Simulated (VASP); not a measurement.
# BAs: G0W0 on PBE, by k mesh and long-wave term of the screening

BAs, F-43m (no. 216), 2 atoms in the cell. PBE, GW; PAW potentials As_GW, B_GW (PBE set).

| k mesh | Long-wave term of the screening | Quasiparticle gap on the mesh (eV) | Gap of the starting point on the mesh (eV) | Quasiparticle gap at the zone centre (eV) | Starting gap at the zone centre (eV) | Correction of the gap between the band edges on the mesh (eV) | Time (s) |
|---|---|---|---|---|---|---|---|
| 3 × 3 × 3 | perturbation theory (k.p) | 1.77 | 1.24 | 4.01 | 3.23 | 0.53 | 6.5 |
| 3 × 3 × 3 | finite differences along k (LPEAD) | 2.02 | 1.24 | 4.26 | 3.23 | 0.78 | 6.7 |
| 4 × 4 × 4 | perturbation theory (k.p) | 1.85 | 1.41 | 4.05 | 3.26 | 0.44 | 10 |
| 4 × 4 × 4 | finite differences along k (LPEAD) | 1.99 | 1.41 | 4.18 | 3.26 | 0.57 | 10 |
| 6 × 6 × 6 | perturbation theory (k.p) | 1.85 | 1.27 | 4.08 | 3.27 | 0.57 | 35 |
| 6 × 6 × 6 | finite differences along k (LPEAD) | 1.88 | 1.27 | 4.11 | 3.27 | 0.61 | 35 |

Limits: rows 1, 2: the gaps are those between levels on the mesh, so a band edge that lies off it isn't seen; an odd mesh misses the points of the zone boundary, where band edges often lie; rows 3, 4, 5, 6: the gaps are those between levels on the mesh, so a band edge that lies off it isn't seen.

## Input of the first row

INCAR.step1:
```
SYSTEM = BAs
PREC = Accurate
ENCUT = 400
ISMEAR = 0
SIGMA = 0.05
LASPH = .TRUE.
LREAL = .FALSE.
GGA = PE
ALGO = Normal
EDIFF = 1E-8
NELM = 150
LWAVE = .TRUE.
LCHARG = .FALSE.
KPAR = 4
```

INCAR.step2, as INCAR.step1 but for:
```
- ALGO = Normal
- NELM = 150
+ ALGO = Exact
+ NELM = 1
+ ISTART = 1
+ NBANDS = 76
+ LOPTICS = .TRUE.
```

INCAR.step3:
```
SYSTEM = BAs
PREC = Accurate
ENCUT = 400
ISMEAR = 0
SIGMA = 0.05
LASPH = .TRUE.
LREAL = .FALSE.
GGA = PE
ALGO = EVGW0
NBANDS = 76
NBANDSGW = 8
ENCUTGW = 130
NOMEGA = 50
PRECFOCK = Fast
ISTART = 1
LWAVE = .FALSE.
LCHARG = .FALSE.
NELMGW = 1
OMEGAMAX = 20
KPAR = 4
```

KPOINTS:
```
k-points
0
Gamma
  3 3 3
```

POSCAR:
```
BAs
1.0
    0.0000000000      2.3885000000      2.3885000000
    2.3885000000      0.0000000000      2.3885000000
    2.3885000000      2.3885000000      0.0000000000
As B
1 1
Direct
    0.7500000000      0.7500000000      0.7500000000
    0.0000000000      0.0000000000      0.0000000000
```

Commands (each step's output is kept before the next begins):
```
cat potpaw_PBE.64/As_GW/POTCAR potpaw_PBE.64/B_GW/POTCAR > POTCAR
cp INCAR.step1 INCAR
mpirun -np 4 vasp_std > vasp.out
cp INCAR.step2 INCAR
mpirun -np 4 vasp_std > vasp.out
cp INCAR.step3 INCAR
mpirun -np 4 vasp_std > vasp.out
```

Changes of the last row against the first:
```
(step 2)
+ LPEAD = True
(KPOINTS)
-  3 3 3
+  6 6 6
```

VASP 6.6.1 took 6.5 s on 4 cores (AMD EPYC 9R45 (Zen 5)), a shared host.
